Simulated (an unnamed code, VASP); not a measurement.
HRh in VASP and in the unnamed code

```
H Rh
1.0
     2.63597    0.00000    0.00000
     0.00000    2.63597    0.00000
     0.00000    0.00000    2.63597
H Rh
1 1
Direct
  0.50000 0.50000 0.50000
  0.00000 0.00000 0.00000
```

Change from the starting cell: species swapped into the AlCo type (Pm-3m, No. 221).

Alike in both runs: task relaxation of cell and atoms; functional PBE; k mesh 20 × 20 × 20; occupations gaussian, width 0.1 eV; no spin polarisation.

|  | VASP | unnamed code |
| --- | --- | --- |
| version | VASP 6.6.1 | unnamed code |
| potentials or method | VASP PAW PBE potentials, release 64 (H, Rh_pv) | scalar-relativistic, plane waves, PAW |
| plane-wave cutoff (eV) | 600 | 420 |
| valence electrons in the cell | 16 | 18 |

VASP gave:

* gap on the k mesh at the Fermi level, each at its own relaxed structure (eV): none
* relaxed volume (Å³/atom): 8.93
* relaxed cell length with the largest relative difference (Å): 2.614
* energy change over the relaxation (meV/atom): -4

Task: What did the unnamed code give for the same quantities?

Result: gap on the k mesh at the Fermi level, each at its own relaxed structure (eV): none; relaxed volume (Å³/atom): 8.93; relaxed cell length with the largest relative difference (Å): 2.614; energy change over the relaxation (meV/atom): -3.

A gap of «none» marks a metal or a gap that the smearing closes. The two sets of potentials don't hold the same shells in valence.

How long it took:

- unnamed code: 17 s of wall time on 1 thread of an AMD EPYC 7R13 (Zen 3), started by `dft run input.yaml --threads 1 --pin off --max-ram 2048MiB --backend cpu --events-out ev --progress --plain --runs-dir out`.

Each run was timed once on a shared host, so it is rough. The unnamed code's time covers its whole relaxation, of 5 steps. The unnamed code was a development build. These times show the scale of the cost.
